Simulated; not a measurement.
Input and command of a plane-wave DFT calculation:

```yaml
crystal:
  lattice:
    - [0.0, 2.9980361701, 2.9980361701]
    - [2.9980361701, 0.0, 2.9980361701]
    - [2.9980361701, 2.9980361701, 0.0]
  atoms:
    - { symbol: Be, position: [0.0, 0.0, 0.0] }
    - { symbol: Cl, position: [0.25, 0.25, 0.25] }
    - { symbol: Cl, position: [0.75, 0.75, 0.75] }
basis:
  ecutwfc: 420
kpoints:
  mp_grid: { grid: [6, 6, 6] }
hamiltonian:
  xc: pbe
scf:
  occupations: { method: gaussian, width: 0.1 }
  lower_state_search: "off"
output:
  forces: true
  stress: true
  eigenvalues: true
relax:
  adjacent_minimum: "off"
  f_tol: 0.04
  max_steps: 70
  cell: { stress_tol: 0.4 }
```

```bash
dft run input.yaml --threads 1 --pin off --max-ram 2560MiB --backend cpu --events-out ev --progress --plain --runs-dir out
```

Processor: Intel(R) Xeon(R) Platinum 8488C (Sapphire Rapids), 1 thread, on a host shared with other jobs.

Problem. How long does it run, and how much memory does it take?

Solution. About 1.4 s on 1 thread of Intel(R) Xeon(R) Platinum 8488C (Sapphire Rapids), with other jobs on the host, peak memory 0.33 GiB. It solves 12 bands at 16 k points (the mesh reduced by the symmetry that the task leaves, which can be less than the crystal's) with about 1067 plane waves (on the last cell), in 10 SCF iterations over 2 ionic steps.
